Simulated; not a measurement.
YP (zincblende), relaxed with r2SCAN in a PAW code. Space group F-43m (No. 216), cubic; conventional cell a = 6.290 Å, 31.10 Å³ an atom. Y is surrounded by 4 P at 2.72 Å; P is surrounded by 4 Y at 2.72 Å.

The axes x, y and z are those of this cell:
```
Y P
1.0
     0.00000    3.14490    3.14490
     3.14490    0.00000    3.14490
     3.14490    3.14490    0.00000
Y P
1 1
Direct
  0.00000 0.00000 0.00000
  0.25000 0.25000 0.25000
```

Unstrained: PBE gives a direct gap of 1.642 eV at X. The r2SCAN gap is direct at X: 1.939 eV. HSE06 gives a direct gap of 2.373 eV at X. Meshes: PBE 8×8×8, r2SCAN 8×8×8, HSE06 6×6×6. Strains are changes of length per length. After each strain the atoms were relaxed again with r2SCAN within the symmetry that the strain leaves, so tilts or polar shifts that break it weren't tested; points keep the names that they have in the unstrained zone. The calculation is spin-unpolarised, and the structure need not be a phase that has been made.

Question: Apply biaxial +5.17 % in x and y, z held. How far does the gap move, against the unstrained cell?

Answer: PBE: the gap goes from 1.642 to 1.592 eV (-0.050 eV). r2SCAN: the gap goes from 1.939 to 1.880 eV (-0.059 eV). HSE06: the gap goes from 2.373 to 2.311 eV (-0.062 eV). The r2SCAN energy rises by 58.2 meV an atom.

Question: Estimate what uniaxial +3.98 % along [111], other directions held does to the gap.

Answer: PBE: the gap goes from 1.642 to 1.623 eV (-0.019 eV). r2SCAN: the gap goes from 1.939 to 1.915 eV (-0.024 eV). HSE06: the gap goes from 2.373 to 2.344 eV (-0.029 eV). The r2SCAN energy rises by 12.5 meV an atom.

Question: Apply uniaxial -2.97 % along x, other directions held. How far does the gap move, against the unstrained cell?

Answer: PBE: the gap goes from 1.642 to 1.526 eV (-0.116 eV). r2SCAN: the gap goes from 1.939 to 1.822 eV (-0.117 eV). HSE06: the gap goes from 2.373 to 2.248 eV (-0.125 eV). The r2SCAN energy rises by 5.4 meV an atom.

The meshes of the hybrids are coarse, so their gaps aren't converged to the digits shown.

Wall-clock times with 2 atoms in the input: PBE single point (4 runs), 2 to 3.7 s each; r2SCAN single point (4 runs), 4.5 to 8.2 s each; HSE06 single point (4 runs), 78 to 97 s each. They ran on 4 threads of Arm Neoverse N1 or Intel Xeon at 2.5 GHz (Skylake/Cascade Lake). Launch command of the longest: `dft run input.yaml --threads 4 --pin off --max-ram 3686MiB --backend cpu --events-out ev --progress --plain --runs-dir out`. The times give a sense of scale, and aren't a controlled comparison. The hosts were shared, and the program was a development build.
